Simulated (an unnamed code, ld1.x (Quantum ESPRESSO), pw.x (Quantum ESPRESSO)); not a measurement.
# Equation-of-state test of one RRKJ potential (rhenium (Re))

rhenium, norm-conserving RRKJ (Kleinman–Bylander form), made with ld1.x (Quantum ESPRESSO) 7.5 (PBE, scalar-relativistic). Core [Xe] 4f14, reference 5d4 6s0 6p0 (charge +3). Waves: 6p (bound, empty): rc 2.25 bohr; 5d (bound): rc 1.60 bohr; 6s (bound, empty): rc 1.90 bohr. Local part: the s channel. Core correction: a·sin(br)/r model core, default radius (core density twice the valence density). rho0 = 0.001.

Atomic tests: cutoffs needed: 55 Ry and 70 Ry (the cutoffs (Ry, on a coarse ladder) from which the occupation-weighted sum of valence levels, in a spherical-Bessel basis at the reference potential, stays within 10 and 1 mRy of its value at 400 Ry); ghost test: no extra level below or beside the all-electron valence levels (p, d, s, f tested) (spherical-Bessel basis up to 400 Ry, 20 bohr box); largest excitation error: -362 meV (all-electron minus pseudo) for 5d6 6s0 6p0, out of 7 test configurations.

Crystal test: fcc Re in pw.x 7.5, no spin, 14³ k-points, Fermi–Dirac smearing 0.01 Ry, cutoffs 85/340 Ry. The lattice is a test structure that the element need not adopt, and mesh and smearing are coarse.

pw.x input:

```
&control
  calculation='scf', prefix='x', pseudo_dir='./', outdir='./tmp', tstress=.true., disk_io='none'
/
&system
  ibrav=0, nat=1, ntyp=1, ecutwfc=85, ecutrho=340, nbnd=11,
  occupations='smearing', smearing='fd', degauss=0.01
/
&electrons
  conv_thr=1e-09, mixing_beta=0.4, electron_maxstep=70
/
ATOMIC_SPECIES
Re 1.0 Re.UPF
CELL_PARAMETERS angstrom
  0.00000000 1.95725981 1.95725981
  1.95725981 0.00000000 1.95725981
  1.95725981 1.95725981 0.00000000
ATOMIC_POSITIONS crystal
Re 0.0000 0.0000 0.0000
K_POINTS automatic
14 14 14 0 0 0
```

```bash
pw.x < Re.scf.in > Re.scf.out
```

Q: How does the run end?

A: It converges; the pressure is 5.27 GPa against 0.45 GPa from all-electron LAPW. The logarithmic derivative shows an extra or strongly shifted pseudo pole above the reference energy (s near -0.57 Ry). The log shows:

```
     scf convergence threshold =      1.0E-09
     Exchange-correlation= PBE
     number of k points=   104  Fermi-Dirac smearing, width (Ry)=  0.0100
     iteration #  1     ecut=    85.00 Ry     beta= 0.40
     total energy              =     -33.54390765 Ry
     estimated scf accuracy    <       1.91496021 Ry
     iteration #  2     ecut=    85.00 Ry     beta= 0.40
     total energy              =     -33.35916853 Ry
     estimated scf accuracy    <       0.38785552 Ry
     iteration #  3     ecut=    85.00 Ry     beta= 0.40
     total energy              =     -33.44206222 Ry
     estimated scf accuracy    <       0.00901647 Ry
     iteration #  4     ecut=    85.00 Ry     beta= 0.40
     total energy              =     -33.44685714 Ry
     estimated scf accuracy    <       0.00524283 Ry
     [... 8 iterations left out ...]
     iteration # 13     ecut=    85.00 Ry     beta= 0.40
     total energy              =     -33.44805958 Ry
     estimated scf accuracy    <       0.00000011 Ry
     iteration # 14     ecut=    85.00 Ry     beta= 0.40
     total energy              =     -33.44805959 Ry
     estimated scf accuracy    <          2.9E-09 Ry
     iteration # 15     ecut=    85.00 Ry     beta= 0.40
     total energy              =     -33.44805959 Ry
     estimated scf accuracy    <          1.1E-09 Ry
     iteration # 16     ecut=    85.00 Ry     beta= 0.40
     the Fermi energy is    17.2398 ev
!    total energy              =     -33.44805959 Ry
     estimated scf accuracy    <          1.0E-10 Ry
     smearing contrib. (-TS)   =      -0.00405208 Ry
     The total energy is F=E-TS. E is the sum of the following terms:
     one-electron contribution =      14.45975098 Ry
     hartree contribution      =       0.41924901 Ry
     xc contribution           =     -17.95299197 Ry
     ewald contribution        =     -30.37001555 Ry
     convergence has been achieved in  16 iterations
          total   stress  (Ry/bohr**3)                   (kbar)     P=       52.68
     Message from routine punch:
     Nothing written, as per user request (disk_io='none')
```

Cost: one of the runs behind this needed 1.7 s on one thread of Arm Neoverse V1. The machine was shared, so the time is rough.
